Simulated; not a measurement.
Level of theory: DFT PBE, scalar-relativistic, plane waves, PAW. Several structures of Ge3Pt were relaxed, and the powder pattern of one of them was computed from 10° to 70° in 2θ (λ = 1.5406 Å; lines under 1 % are left out).

Cu Kα1 powder pattern (kinematic, no thermal factors).
2θ (°) (relative intensity): 23.97 (41), 34.16 (44), 38.34 (40), 42.17 (100), 49.09 (7), 55.34 (9), 63.95 (9), 66.67 (52)

**Question.** Which structure gives it?
A.

```cif
data_structure
_symmetry_space_group_name_H-M 'Fm-3m'
_symmetry_Int_Tables_number 225
_cell_length_a 6.5673
_cell_length_b 6.5673
_cell_length_c 6.5673
_cell_angle_alpha 90.000
_cell_angle_beta 90.000
_cell_angle_gamma 90.000
_cell_volume 283.24
loop_
_atom_site_label
_atom_site_type_symbol
_atom_site_symmetry_multiplicity
_atom_site_Wyckoff_symbol
_atom_site_fract_x
_atom_site_fract_y
_atom_site_fract_z
_atom_site_occupancy
Ge1 Ge 8 c 0.25000 0.75000 0.75000 1
Ge2 Ge 4 b 0.50000 0.00000 0.00000 1
Pt1 Pt 4 a 0.00000 0.00000 0.00000 1
```

B.

```cif
data_structure
_symmetry_space_group_name_H-M 'Pm-3n'
_symmetry_Int_Tables_number 223
_cell_length_a 5.2451
_cell_length_b 5.2451
_cell_length_c 5.2451
_cell_angle_alpha 90.000
_cell_angle_beta 90.000
_cell_angle_gamma 90.000
_cell_volume 144.30
loop_
_atom_site_label
_atom_site_type_symbol
_atom_site_symmetry_multiplicity
_atom_site_Wyckoff_symbol
_atom_site_fract_x
_atom_site_fract_y
_atom_site_fract_z
_atom_site_occupancy
Ge1 Ge 6 c 0.00000 0.50000 0.25000 1
Pt1 Pt 2 a 0.00000 0.00000 0.00000 1
```

C.

```cif
data_structure
_symmetry_space_group_name_H-M 'Im-3m'
_symmetry_Int_Tables_number 229
_cell_length_a 5.2852
_cell_length_b 5.2852
_cell_length_c 5.2852
_cell_angle_alpha 90.000
_cell_angle_beta 90.000
_cell_angle_gamma 90.000
_cell_volume 147.63
loop_
_atom_site_label
_atom_site_type_symbol
_atom_site_symmetry_multiplicity
_atom_site_Wyckoff_symbol
_atom_site_fract_x
_atom_site_fract_y
_atom_site_fract_z
_atom_site_occupancy
Ge1 Ge 6 b 0.00000 0.50000 0.00000 1
Pt1 Pt 2 a 0.00000 0.00000 0.00000 1
```

**Answer.** B. Its strongest line, at 2θ = 42.17°, has d = λ/(2 sin θ) = 2.141 Å and is the (2 1 1) reflection of the conventional Pm-3n cell with a = 5.245 Å. The others have their strongest lines at 38.8° (A); 33.9° (C).

The cells needn't be stable.
